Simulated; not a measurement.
# ZnCdTe2: one candidate of a structure search, part 3 of 3

Where does this trial cell of ZnCdTe2 go when cell and atoms are let free?

DFT PBE, scalar-relativistic, plane waves, PAW. The steps go on from the part before.

## 4. Relaxation on the finer mesh

The end of the coarse run is made exact in the group found at a tolerance of 0.06 Å and reduced to its primitive cell.

Contents of input.yaml:

```yaml
crystal:
  lattice:
    - [4.5292354225, 0.0, 0.0]
    - [0.0, 4.5292354225, 0.0]
    - [0.0, 0.0, 6.3888395032]
  atoms:
    - { symbol: Zn, position: [0.0, 0.0, 0.0] }
    - { symbol: Cd, position: [0.5, 0.5, 0.5] }
    - { symbol: Te, position: [0.5, 0.0, 0.2301076904] }
    - { symbol: Te, position: [0.0, 0.5, 0.7698923096] }
basis:
  ecutwfc: 420
kpoints:
  mp_grid: { grid: [6, 6, 4] }
hamiltonian:
  xc: pbe
scf:
  occupations: { method: gaussian, width: 0.02 }
output:
  forces: true
  stress: true
  eigenvalues: true
relax:
  adjacent_minimum: "off"
  f_tol: 0.01
  max_steps: 80
  cell: { stress_tol: 0.05 }
```

On the command line:

```
> dft run input.yaml --threads 1 --pin off --max-ram 2560MiB --backend cpu --events-out ev --progress --plain --runs-dir out
```

Output:

```text
Warning: RAYON_NUM_THREADS=1 ignored (pool sized by the plan → 1); use --threads N
Engine: dft, x86_64-unknown-linux-gnu
Pseudopotentials: kind: paw
Pseudopotential: Zn, paw, valence charge 12, recommended cutoff 420 eV (normal), Zn.paw
Pseudopotential: Cd, paw, valence charge 20, recommended cutoff 420 eV (normal), Cd.paw
Pseudopotential: Te, paw, valence charge 16, recommended cutoff 420 eV (normal), Te.paw
Functional definition: PBE
  parameter kappa = 0.804
  parameter beta = 0.06672455060314922
  exchange = pbe_x(kappa = kappa, mu = beta*pi^2/3)
  correlation = pbe_c(beta = beta)
Crystal: 4 atoms, lattice volume = 131.060 Å³
Basis set: ecut = 420 eV, 2541 PW (Γ), exchange–correlation on 64×64×90 points (8 copies of the dense FFT grid, shifted against one another)
Bands: 39, of which v1, the nominal top of the filled ones, is band 32 counted from 1 (31 counted from 0)
Symmetry: 8 space group operations
Space group: P-4m2 (ITA 115), of the structure as read, at distance tolerance 5.1e-5 Å
k-points: 30 of 144 (time reversal used)
Non-local potential: Zn, projectors of the file, l = 0: 2, l = 1: 2, l = 2: 3, l = 3: 1
Non-local potential: Cd, projectors of the file, l = 0: 3, l = 1: 2, l = 2: 2, l = 3: 1
Non-local potential: Te, projectors of the file, l = 0: 2, l = 1: 2, l = 2: 2, l = 3: 2
PAW form: soft (Blöchl's): semilocal exchange-correlation on the pseudo side does not see the compensation charge
PAW one-centre angular grid: Zn, 590 points (default); XC on 64 Gauss nodes
PAW one-centre angular grid: Cd, 590 points (default); XC on 64 Gauss nodes
PAW one-centre angular grid: Te, 590 points (default); XC on 64 Gauss nodes
Initial density: superposition of atomic densities (neutral atoms: chi_scale 0, normalization atom), corrected by the library's trained network
Initial wavefunctions: pseudopotential atomic-orbital guess
Functional: x = pbe(κ = 0.804, μ = 0.2195149727645171), c = pbe(β = 0.06672455060314922)
SCF iter   1: F=—  HF=-25535.215196 eV  |F-HF|=—  |Δ(HF+E_count)|=         —  Δρ=1.17e-3  dr2=3.82e-3  ethr=1.77e-3  ⟨swp⟩=7.7  Hψ=4997  notcnv=0  defer=1
preconditioner: auto → Resta (q_TF=auto, 2.421 Å⁻¹)  ε∞=4.3  [insulator: Δε(μ)=0.717 eV  Ē_g=10.642 eV  σ=0.020 eV  W_gap=1.00  n_scr=36 (ndim 8)  ℏωp=19.5 eV  f_vac=0.165  D(μ)=0.00/eV (n_scr^D=0)  ε∞_Penn≈4.3]
SCF iter   2: F=—  HF=-25535.214861 eV  |F-HF|=—  |Δ(HF+E_count)|=   3.34e-4  Δρ=7.90e-4  dr2=1.60e-3  ethr=5.97e-6  ⟨swp⟩=2.0  Hψ=2097  notcnv=0  defer=54
SCF iter   3: F=—  HF=-25535.214971 eV  |F-HF|=—  |Δ(HF+E_count)|=   1.09e-4  Δρ=7.29e-4  dr2=3.63e-4  ethr=2.50e-6  ⟨swp⟩=2.0  Hψ=1808  notcnv=0  defer=54
SCF iter   4: F=—  HF=-25535.214776 eV  |F-HF|=—  |Δ(HF+E_count)|=   1.95e-4  Δρ=1.85e-4  dr2=7.72e-5  ethr=5.67e-7  ⟨swp⟩=2.0  Hψ=1435  notcnv=0  defer=54
SCF iter   5: F=—  HF=-25535.214748 eV  |F-HF|=—  |Δ(HF+E_count)|=   2.77e-5  Δρ=9.41e-5  dr2=2.05e-5  ethr=1.21e-7  ⟨swp⟩=2.0  Hψ=1607  notcnv=0  defer=54
SCF iter   6: F=—  HF=-25535.214771 eV  |F-HF|=—  |Δ(HF+E_count)|=   2.29e-5  Δρ=3.82e-5  dr2=2.16e-6  ethr=3.21e-8  ⟨swp⟩=2.0  Hψ=1654  notcnv=0  defer=54
SCF iter   7: F=—  HF=-25535.214774 eV  |F-HF|=—  |Δ(HF+E_count)|=   2.91e-6  Δρ=1.32e-5  dr2=2.46e-7  ethr=3.38e-9  ⟨swp⟩=2.0  Hψ=2044  notcnv=0  defer=54
SCF iter   8: F=-25535.214774 eV  HF=-25535.214774 eV  |F-HF|=2.42e-8  |Δ(HF+E_count)|=   3.91e-7  Δρ=4.08e-6  dr2=2.73e-8  ethr=1.56e-10  ⟨swp⟩=10.4  Hψ=5328  notcnv=0
SCF 1 converged in 8 iterations: F = -25535.214774 eV  dr2 = 2.73e-8
relax step   1: F+E_penalty+E_count = -25535.21477426 eV  Δ(F+E_penalty+E_count) = +0.000e0 eV  max|allowed force component| = 2.200e-3 eV/Å  Δτ_max = 0.0000 Å  P = -0.019 GPa  Ω = 131.060 Å³  (8 SCF iters, dr2 threshold 1.00e-7 eV, accepted)
Crystal: 4 atoms, lattice volume = 130.972 Å³
Initial density: handed on by an earlier stage of this run
Initial wavefunctions: those handed on with the density
iter 1 solved again at ethr=1.69e-7 eV; its pass at ethr=3.10e-3 eV (dr2=1.08e-4 eV) is discarded
SCF iter   1: F=—  HF=-25535.215424 eV  |F-HF|=—  |Δ(HF+E_count)|=         —  Δρ=1.78e-4  dr2=3.95e-5  ethr=1.69e-7  ⟨swp⟩=3.0  Hψ=6191  notcnv=0
preconditioner: auto → Resta (q_TF=auto, 2.421 Å⁻¹)  ε∞=4.4  [insulator: Δε(μ)=0.731 eV  Ē_g=10.636 eV  σ=0.020 eV  W_gap=1.00  n_scr=36 (ndim 8)  ℏωp=19.5 eV  f_vac=0.158  D(μ)=0.00/eV (n_scr^D=0)  ε∞_Penn≈4.4]
SCF iter   2: F=—  HF=-25535.215443 eV  |F-HF|=—  |Δ(HF+E_count)|=   1.90e-5  Δρ=1.11e-4  dr2=1.70e-5  ethr=6.17e-8  ⟨swp⟩=1.0  Hψ=1170  notcnv=0
SCF iter   3: F=—  HF=-25535.215446 eV  |F-HF|=—  |Δ(HF+E_count)|=   2.99e-6  Δρ=1.41e-5  dr2=2.06e-7  ethr=2.65e-8  ⟨swp⟩=2.0  Hψ=1710  notcnv=0
SCF iter   4: F=—  HF=-25535.215447 eV  |F-HF|=—  |Δ(HF+E_count)|=   2.59e-7  Δρ=1.17e-5  dr2=1.09e-7  ethr=8.38e-11  ⟨swp⟩=6.3  Hψ=5112  notcnv=0
SCF iter   5: F=-25535.215447 eV  HF=-25535.215447 eV  |F-HF|=1.67e-8  |Δ(HF+E_count)|=   1.85e-8  Δρ=3.50e-6  dr2=1.31e-8  ethr=8.38e-11  ⟨swp⟩=3.0  Hψ=3998  notcnv=0
SCF 2 converged in 5 iterations: F = -25535.215447 eV  dr2 = 1.31e-8
relax step   2: F+E_penalty+E_count = -25535.21544662 eV  Δ(F+E_penalty+E_count) = -6.724e-4 eV  max|allowed force component| = 6.953e-3 eV/Å  Δτ_max = 0.0014 Å  P = +0.007 GPa  Ω = 130.972 Å³  energy of the carried Pulay correction = +2.210e-5 eV  (5 SCF iters, dr2 threshold 5.36e-8 eV, accepted)
Crystal: 4 atoms, lattice volume = 130.995 Å³
Basis set: ecut = 420 eV, 2549 PW (Γ), exchange–correlation on 64×64×90 points (8 copies of the dense FFT grid, shifted against one another)
iter 1 solved again at ethr=1.20e-7 eV; its pass at ethr=3.10e-3 eV (dr2=7.70e-5 eV) is discarded
SCF iter   1: F=—  HF=-25535.215540 eV  |F-HF|=—  |Δ(HF+E_count)|=         —  Δρ=1.72e-4  dr2=3.44e-5  ethr=1.20e-7  ⟨swp⟩=3.0  Hψ=6165  notcnv=0
preconditioner: auto → Resta (q_TF=auto, 2.421 Å⁻¹)  ε∞=4.4  [insulator: Δε(μ)=0.724 eV  Ē_g=10.634 eV  σ=0.020 eV  W_gap=1.00  n_scr=36 (ndim 8)  ℏωp=19.5 eV  f_vac=0.158  D(μ)=0.00/eV (n_scr^D=0)  ε∞_Penn≈4.4]
SCF iter   2: F=—  HF=-25535.215552 eV  |F-HF|=—  |Δ(HF+E_count)|=   1.17e-5  Δρ=9.72e-5  dr2=1.27e-5  ethr=5.38e-8  ⟨swp⟩=1.0  Hψ=1170  notcnv=0
SCF iter   3: F=—  HF=-25535.215555 eV  |F-HF|=—  |Δ(HF+E_count)|=   3.64e-6  Δρ=5.46e-5  dr2=2.57e-6  ethr=1.98e-8  ⟨swp⟩=2.0  Hψ=1703  notcnv=0
SCF iter   4: F=—  HF=-25535.215554 eV  |F-HF|=—  |Δ(HF+E_count)|=   1.11e-6  Δρ=1.49e-5  dr2=2.46e-7  ethr=4.01e-9  ⟨swp⟩=2.0  Hψ=1485  notcnv=0
SCF iter   5: F=—  HF=-25535.215554 eV  |F-HF|=—  |Δ(HF+E_count)|=   9.31e-8  Δρ=4.85e-6  dr2=2.77e-8  ethr=3.84e-10  ⟨swp⟩=2.0  Hψ=1528  notcnv=0
SCF iter   6: F=-25535.215554 eV  HF=-25535.215554 eV  |F-HF|=1.93e-9  |Δ(HF+E_count)|=   4.20e-8  Δρ=1.40e-6  dr2=2.06e-9  ethr=2.31e-11  ⟨swp⟩=5.1  Hψ=3958  notcnv=0
SCF 3 converged in 6 iterations: F = -25535.215554 eV  dr2 = 2.06e-9
relax step   3: F+E_penalty+E_count = -25535.21555436 eV  Δ(F+E_penalty+E_count) = -1.077e-4 eV  max|allowed force component| = 1.443e-2 eV/Å  Δτ_max = 0.0026 Å  P = -0.005 GPa  Ω = 130.995 Å³  energy of the carried Pulay correction = +1.655e-5 eV  (6 SCF iters, dr2 threshold 1.48e-8 eV, accepted)
Crystal: 4 atoms, lattice volume = 130.993 Å³
iter 1 solved again at ethr=9.74e-9 eV; its pass at ethr=3.10e-3 eV (dr2=6.23e-6 eV) is discarded
SCF iter   1: F=—  HF=-25535.215579 eV  |F-HF|=—  |Δ(HF+E_count)|=         —  Δρ=7.88e-5  dr2=6.68e-6  ethr=9.74e-9  ⟨swp⟩=3.0  Hψ=5617  notcnv=0
preconditioner: auto → Resta (q_TF=auto, 2.421 Å⁻¹)  ε∞=4.4  [insulator: Δε(μ)=0.724 eV  Ē_g=10.635 eV  σ=0.020 eV  W_gap=1.00  n_scr=36 (ndim 8)  ℏωp=19.5 eV  f_vac=0.159  D(μ)=0.00/eV (n_scr^D=0)  ε∞_Penn≈4.4]
SCF iter   2: F=—  HF=-25535.215583 eV  |F-HF|=—  |Δ(HF+E_count)|=   3.41e-6  Δρ=3.77e-5  dr2=1.42e-6  ethr=9.74e-9  ⟨swp⟩=2.0  Hψ=2001  notcnv=0
SCF iter   3: F=—  HF=-25535.215583 eV  |F-HF|=—  |Δ(HF+E_count)|=   5.52e-8  Δρ=1.93e-5  dr2=2.96e-7  ethr=2.22e-9  ⟨swp⟩=2.3  Hψ=1819  notcnv=0
SCF iter   4: F=—  HF=-25535.215583 eV  |F-HF|=—  |Δ(HF+E_count)|=   7.81e-8  Δρ=6.10e-6  dr2=3.95e-8  ethr=4.63e-10  ⟨swp⟩=2.0  Hψ=1486  notcnv=0
SCF iter   5: F=-25535.215583 eV  HF=-25535.215583 eV  |F-HF|=2.90e-9  |Δ(HF+E_count)|=   2.43e-9  Δρ=1.91e-6  dr2=4.59e-9  ethr=2.03e-11  ⟨swp⟩=5.1  Hψ=3912  notcnv=0
SCF 4 converged in 5 iterations: F = -25535.215583 eV  dr2 = 4.59e-9
relax step   4: F+E_penalty+E_count = -25535.21558267 eV  Δ(F+E_penalty+E_count) = -2.831e-5 eV  max|allowed force component| = 3.130e-3 eV/Å  Δτ_max = 0.0023 Å  P = -0.002 GPa  Ω = 130.993 Å³  energy of the carried Pulay correction = +1.720e-5 eV  (5 SCF iters, dr2 threshold 1.30e-8 eV, accepted)
Initial wavefunctions: pseudopotential atomic-orbital guess (no wavefunctions were taken with the density)
iter 1 solved again at ethr=3.22e-7 eV; its pass at ethr=3.10e-3 eV (dr2=2.06e-4 eV) is discarded
SCF iter   1: F=—  HF=-25535.214544 eV  |F-HF|=—  |Δ(HF+E_count)|=         —  Δρ=1.34e-4  dr2=5.47e-7  ethr=3.22e-7  ⟨swp⟩=3.5  Hψ=8117  notcnv=0
preconditioner: auto → Resta (q_TF=auto, 2.421 Å⁻¹)  ε∞=4.4  [insulator: Δε(μ)=0.724 eV  Ē_g=10.635 eV  σ=0.020 eV  W_gap=1.00  n_scr=36 (ndim 8)  ℏωp=19.5 eV  f_vac=0.158  D(μ)=0.00/eV (n_scr^D=0)  ε∞_Penn≈4.4]
SCF iter   2: F=—  HF=-25535.215293 eV  |F-HF|=—  |Δ(HF+E_count)|=   7.50e-4  Δρ=6.75e-5  dr2=1.35e-7  ethr=8.54e-10  ⟨swp⟩=2.5  Hψ=1939  notcnv=0
SCF iter   3: F=—  HF=-25535.215546 eV  |F-HF|=—  |Δ(HF+E_count)|=   2.53e-4  Δρ=5.74e-6  dr2=8.51e-9  ethr=2.11e-10  ⟨swp⟩=2.0  Hψ=1698  notcnv=0
SCF iter   4: F=—  HF=-25535.215548 eV  |F-HF|=—  |Δ(HF+E_count)|=   1.14e-6  Δρ=1.76e-6  dr2=1.82e-9  ethr=1.33e-11  ⟨swp⟩=2.0  Hψ=1525  notcnv=0
SCF iter   5: F=—  HF=-25535.215548 eV  |F-HF|=—  |Δ(HF+E_count)|=   7.12e-8  Δρ=4.61e-7  dr2=2.96e-10  ethr=2.85e-12  ⟨swp⟩=2.0  Hψ=1451  notcnv=0
SCF iter   6: F=—  HF=-25535.215548 eV  |F-HF|=—  |Δ(HF+E_count)|=   5.24e-9  Δρ=1.45e-7  dr2=5.43e-11  ethr=1.00e-12  ⟨swp⟩=2.0  Hψ=1472  notcnv=0
SCF iter   7: F=-25535.215548 eV  HF=-25535.215548 eV  |F-HF|=1.09e-11  |Δ(HF+E_count)|=  1.82e-10  Δρ=4.66e-8  dr2=6.35e-12  ethr=1.00e-12  ⟨swp⟩=4.9  Hψ=3838  notcnv=0
SCF 5 converged in 7 iterations: F = -25535.215548 eV  dr2 = 6.35e-12
relax step   5: F+E_penalty+E_count = -25535.21554766 eV  Δ(F+E_penalty+E_count) = +3.501e-5 eV  max|allowed force component| = 3.104e-3 eV/Å  Δτ_max = 0.0000 Å  P = -0.002 GPa  Ω = 130.993 Å³  stress off target by 5.76e-3 GPa  SCF on the basis re-selected at this cell (its energy is not comparable with the rows above)  (7 SCF iters)
basis re-selected at this cell: Δ(F+E_penalty+E_count) = +3.501e-5 eV, ΔP = +0.000 GPa vs the last step (what re-selecting the basis moved, of the pressure what is left beyond the Pulay correction that the steps carried, after the strain that the cell walked since its last selection, with what the two solves' SCF thresholds leave and, on support functions, any second-order correction that the steps lacked; it is no measure of the basis error at this ecutwfc). This SCF's stress stands 5.76e-3 GPa from its target on what of the cell is left free (relax.cell.stress_tol is 5.00e-2 GPa) and its largest allowed force component is 3.10e-3 eV/Å (relax.f_tol is 1.00e-2 eV/Å): within both
SCF converged after 7 iterations
Free energy (F): -25535.215548 eV
Harris-Foulkes:  -25535.215548 eV  (|F-HF|=1.09e-11)
Internal energy: -25535.215548 eV  (E = F + TS)
E sigma→0 (E₀):  -25535.215548 eV
Fermi energy:    6.993320 eV
--- Per-component energies (eV) ---
  E_band       = -1094.076503
  E_kinetic    = 995.421615
  E_local      = -8921.364020  (includes V_loc(G=0)·N_el)
  E_nonlocal   = 27.227011
  E_hartree    = 4491.902302
  E_xc         = -561.219635
  E_vxc        = -480.125059  (∫ρ·V_xc dr)
  E_paw        = -15236.968877  (= ΣΔE_a)
  E_vpaw       = -1699.040066  (= ΣTr[D̂ρ^β])
  E_aug_tail   = -0.000724  (compensation charges beyond the density's cutoff)
  E_ewald      = -6330.213219
  E_smearing   = -0.000000  (= −TS)
  E_closure    = 0.000000  (closes the sum)
  Σ components = -25535.215548   (vs F -25535.215548, Δ=0.00e0)
--- Forces (eV/Å), atoms counted from 1 ---
  atom   1  Zn    -0.00000000     0.00000000     0.00000000
  atom   2  Cd    -0.00000000     0.00000000     0.00000000
  atom   3  Te     0.00000000    -0.00000000    -0.00310381
  atom   4  Te     0.00000000    -0.00000000     0.00310381
  max |Σ_I F_I| component: 3.05e-16 eV/Å
--- Stress (GPa, compression-positive) ---
        0.000016       0.000000       0.000000
        0.000000       0.000016       0.000000
        0.000000       0.000000      -0.005760
  P = ⅓ Tr σ = -0.0019 GPa (-0.019 kbar)
--- Band table (eV; the first three rows and the last of 30) ---
  k-point 0: bands = ["-95.4415", "-56.5076", "-56.5076", "-56.4949", "-29.4114", "-29.4114", "-29.4093", "-29.4091", "-29.4017", "-29.4017", "-29.3969", "-29.3963", "-29.3963", "-29.3962", "-4.5823", "-3.8158", "-1.4909", "-1.4909", "-1.3746", "-1.3183", "-1.2905", "-0.0184", "-0.0184", "0.0541", "0.1277", "0.1601", "2.1896", "4.7460", "4.7460", "6.5261", "6.6310", "6.6310", "7.3552", "9.1098", "9.3002", "11.1860", "11.1860", "11.1899", "13.9260"]
  k-point 1: bands = ["-95.4415", "-56.5076", "-56.5076", "-56.4949", "-29.4114", "-29.4114", "-29.4093", "-29.4091", "-29.4017", "-29.4017", "-29.3969", "-29.3964", "-29.3964", "-29.3962", "-4.4962", "-3.9130", "-1.4917", "-1.4917", "-1.3781", "-1.3471", "-1.3183", "-0.0220", "-0.0220", "0.0438", "0.1022", "0.1277", "2.6882", "4.9373", "4.9373", "5.2721", "6.2735", "6.2735", "8.5622", "9.1493", "9.6722", "10.6484", "11.7672", "11.7672", "14.0173"]
  k-point 2: bands = ["-95.4415", "-56.5076", "-56.5076", "-56.4949", "-29.4114", "-29.4114", "-29.4092", "-29.4092", "-29.4017", "-29.4017", "-29.3968", "-29.3964", "-29.3964", "-29.3962", "-4.3605", "-4.0605", "-1.4926", "-1.4926", "-1.4134", "-1.3681", "-1.3182", "-0.0255", "-0.0255", "0.0188", "0.0778", "0.1276", "3.8113", "3.8656", "5.2986", "5.2986", "5.7679", "5.7679", "9.0895", "9.6108", "10.0726", "10.1649", "12.9437", "12.9437", "13.0681"]
  k-point 29: bands = ["-95.4415", "-56.5077", "-56.5077", "-56.4949", "-29.4121", "-29.4111", "-29.4083", "-29.4083", "-29.4022", "-29.4016", "-29.3969", "-29.3969", "-29.3956", "-29.3956", "-3.8357", "-3.8357", "-1.3979", "-1.3952", "-1.3353", "-1.1649", "-1.1649", "0.0300", "0.0586", "0.1083", "0.2238", "0.2238", "1.9515", "2.7493", "4.1521", "4.3355", "4.4393", "4.4393", "10.7094", "10.8477", "11.3752", "11.3752", "12.1451", "12.1451", "12.8395"]
--- Relaxed structure (4 steps of the walk, 4 accepted, 1 SCFs on fresh bases) ---
  F+E_penalty+E_count = -25535.21554766 eV   max|allowed force component| = 3.104e-3 eV/Å   (the final SCF, on the basis selected at the relaxed cell)
  cell:  # Å, volume = 130.9925 Å³
    - [4.510699335120237, 0.0, 6.182212924829786e-33]
    - [0.0, 4.510699335120237, 0.0]
    - [8.72049307817718e-33, 0.0, 6.438115695493359]
  atoms:
    - { symbol: Zn, position: [-9.142270149752979e-33, 0.0, 0.0] }
    - { symbol: Cd, position: [0.5, 0.5, 0.5] }
    - { symbol: Te, position: [0.5, 0.0, 0.23028101103453852] }
    - { symbol: Te, position: [-5.060140222421416e-33, 0.5, 0.7697189889654616] }
```

Wall time 77 s (1 thread of Intel Xeon at 2.70GHz, shared host); peak memory 0.47 GiB.

The steps of the relaxation:

```
step  energy from step 1 (eV/cell)  largest force component (eV/Å)  pressure (GPa)  volume (Å³)
   1                        0.0000                          0.0022           -0.02       131.06
   2                       -0.0007                          0.0070            0.01       130.97
   3                       -0.0008                          0.0144           -0.01       131.00
   4                       -0.0008                          0.0031            0.00       130.99
   5                       -0.0008                          0.0031            0.00       130.99
```

Step 1 is the start. Step 5 repeats the geometry before it on a plane-wave basis chosen anew for that cell, so its energy need not be comparable with the rows above.

|  | before | after | change |
| --- | --- | --- | --- |
| a (Å) | 4.529 | 4.511 | -0.4 % |
| b (Å) | 4.529 | 4.511 | -0.4 % |
| c (Å) | 6.389 | 6.438 | +0.8 % |
| volume (Å³/atom) | 32.77 | 32.75 | -0.1 % |
| shortest distance (Å) | 2.700 | 2.699 | 0.0 % |
| space group (0.01 Å) | P-4m2 | P-4m2 | same |

The run keeps the 8 symmetry operations of the start, so it could not have lowered the symmetry.

## 5. Changing settings: xc pbesol

Contents of input.yaml:

```yaml
crystal:
  lattice:
    - [4.5106993351, 0.0, 0.0]
    - [0.0, 4.5106993351, 0.0]
    - [0.0, 0.0, 6.4381156955]
  atoms:
    - { symbol: Zn, position: [0.0, 0.0, 0.0] }
    - { symbol: Cd, position: [0.5, 0.5, 0.5] }
    - { symbol: Te, position: [0.5, 0.0, 0.230281011] }
    - { symbol: Te, position: [0.0, 0.5, 0.769718989] }
basis:
  ecutwfc: 420
kpoints:
  mp_grid: { grid: [6, 6, 4] }
hamiltonian:
  xc: pbesol
scf:
  occupations: { method: gaussian, width: 0.02 }
output:
  forces: true
  eigenvalues: true
  stress: true
```

On the command line:

```
> dft run input.yaml --threads 1 --pin off --max-ram 2560MiB --backend cpu --events-out ev --progress --plain --runs-dir out
```

Output (excerpt; [...] marks lines left out):

```text
Warning: RAYON_NUM_THREADS=1 ignored (pool sized by the plan → 1); use --threads N
[...]
Pseudopotentials: kind: paw
Pseudopotential: Zn, paw, valence charge 12, recommended cutoff 420 eV (normal), Zn.paw
Pseudopotential: Cd, paw, valence charge 20, recommended cutoff 420 eV (normal), Cd.paw
Pseudopotential: Te, paw, valence charge 16, recommended cutoff 420 eV (normal), Te.paw
Functional definition: PBEsol
[...]
Crystal: 4 atoms, lattice volume = 130.993 Å³
[...]
--- Forces (eV/Å), atoms counted from 1 ---
  atom   1  Zn     0.00000000     0.00000000     0.00000000
  atom   2  Cd     0.00000000     0.00000000     0.00000000
  atom   3  Te    -0.00000000     0.00000000     0.01546313
  atom   4  Te    -0.00000000     0.00000000    -0.01546313
[...]
--- Stress (GPa, compression-positive) ---
       -2.271653       0.000000      -0.000000
        0.000000      -2.271653       0.000000
       -0.000000       0.000000      -2.318823
  P = ⅓ Tr σ = -2.2874 GPa (-22.874 kbar)
--- Band table (eV; the first three rows and the last of 30) ---
[...]
```

Wall time 15 s (1 thread of Intel Xeon at 2.70GHz, shared host); peak memory 0.45 GiB.

```tsv
run	ending	energy change	pressure (GPa)	gap (eV)	force (eV/Å)	cycles	time
step 4	converged	-	0.0	0.72	0.00	-	77 s
variant	converged	not comparable	-2.3	0.63	0.02	8	15 s
```

After a change of functional the difference of the totals has no physical meaning; the pressure goes from 0.0 to -2.3 GPa and the gap on the mesh goes from 0.72 to 0.63 eV. At this fixed cell a lower pressure means that this functional prefers a smaller volume than the reference.

## 6. Outcome

What follows sums up all 3 parts. Changes of volume or cell count from the first structure of part 1.

| quantity | value |
| --- | --- |
| symmetry at the end (tolerance 0.02 Å) | space group P-4m2 (No. 115) |
| conventional cell | a = 4.511 Å, b = 4.511 Å, c = 6.438 Å, α = 90.00°, β = 90.00°, γ = 90.00° |
| volume | 32.75 Å³/atom |
| energy over the elements | -0.45 eV/atom |
| gap on the mesh | 0.72 eV |

What this shows: The space group P-4m2 (No. 115) is kept, and the volume per atom grows by 21.5 % from the first guess. A negative formation energy is needed for stability but isn't enough; other structures and compounds were not set against it here. No finished test with a distortion of lower symmetry is shown, so the end may be a saddle point. These runs have no spin-orbit coupling; with Te it would split and shift bands.
